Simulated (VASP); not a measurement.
# BN: G0W0 on PBE, by vacuum

BN, sheet, 2 atoms in the cell. PBE, GW; PAW potentials N_GW, B_GW (PBE set).

| Vacuum (Å) | Quasiparticle gap on the mesh (eV) | Gap of the starting point on the mesh (eV) | Quasiparticle gap at the zone centre (eV) | Starting gap at the zone centre (eV) | Correction of the gap between the band edges on the mesh (eV) | Time (s) |
|---|---|---|---|---|---|---|
| 6 | 5.23 | 4.11 | 6.65 | 5.45 | 1.11 | 12 |
| 9 | 5.76 | 4.49 | 7.17 | 5.83 | 1.26 | 26 |
| 12 | ? | ? | ? | ? | ? | 48 |
| 15 | 6.32 | 4.68 | 7.76 | 6.01 | 1.65 | 84 |

What would be expected in the open row?

Answer: Quasiparticle gap on the mesh (eV): 6.11, Gap of the starting point on the mesh (eV): 4.64, Quasiparticle gap at the zone centre (eV): 7.53, Starting gap at the zone centre (eV): 5.97, Correction of the gap between the band edges on the mesh (eV): 1.48.

Limits: the sum over empty states is short: their number is 0.6 times that of the plane waves under the response cutoff; the gaps are those between levels on the mesh, so a band edge that lies off it isn't seen; the Coulomb term isn't truncated, so periodic images screen the sheet at any of these heights, and a lone sheet's gap is wider.

## Input of the first row

INCAR.step1:
```
ALGO = Normal ; EDIFF = 1E-8
ENCUT = 500 ; GGA = PE
ISMEAR = 0 ; KPAR = 4
LASPH = T ; LCHARG = F
LREAL = F ; LWAVE = T
NELM = 150 ; PREC = Accurate
SIGMA = 0.05
```

INCAR.step2, as INCAR.step1 but for:
```
- ALGO = Normal
- NELM = 150
+ ALGO = Exact
+ ISTART = 1
+ LOPTICS = T
+ NBANDS = 32
+ NELM = 1
```

INCAR.step3:
```
ALGO = EVGW0 ; ENCUT = 500
ENCUTGW = 80 ; GGA = PE
ISMEAR = 0 ; ISTART = 1
KPAR = 4 ; LASPH = T
LCHARG = F ; LREAL = F
LWAVE = F ; NBANDS = 32
NBANDSGW = 8 ; NELMGW = 1
NOMEGA = 96 ; OMEGAMAX = 20
PREC = Accurate ; PRECFOCK = Fast
SIGMA = 0.05
```

KPOINTS:
```
k-points
0
Gamma
  6 6 1
```

POSCAR:
```
BN
1.0
    2.5017062525      0.0000000000      0.0000000000
    1.2492946936     -2.1674401819      0.0000000000
    0.0000000000      0.0000000000     -6.0000000000
N B
1 1
Direct
    0.0000000000      1.0000000000      0.5000000000
    0.6666026900      0.6666026900      0.5000000000
```

Commands (each step's output is kept before the next begins):
```
cat potpaw_PBE.64/N_GW/POTCAR potpaw_PBE.64/B_GW/POTCAR > POTCAR
cp INCAR.step1 INCAR
mpirun -np 4 vasp_std > vasp.out
cp INCAR.step2 INCAR
mpirun -np 4 vasp_std > vasp.out
cp INCAR.step3 INCAR
mpirun -np 4 vasp_std > vasp.out
```

VASP 6.6.1 took 12 s on 4 cores (AMD EPYC 9R45 (Zen 5)), a shared host.
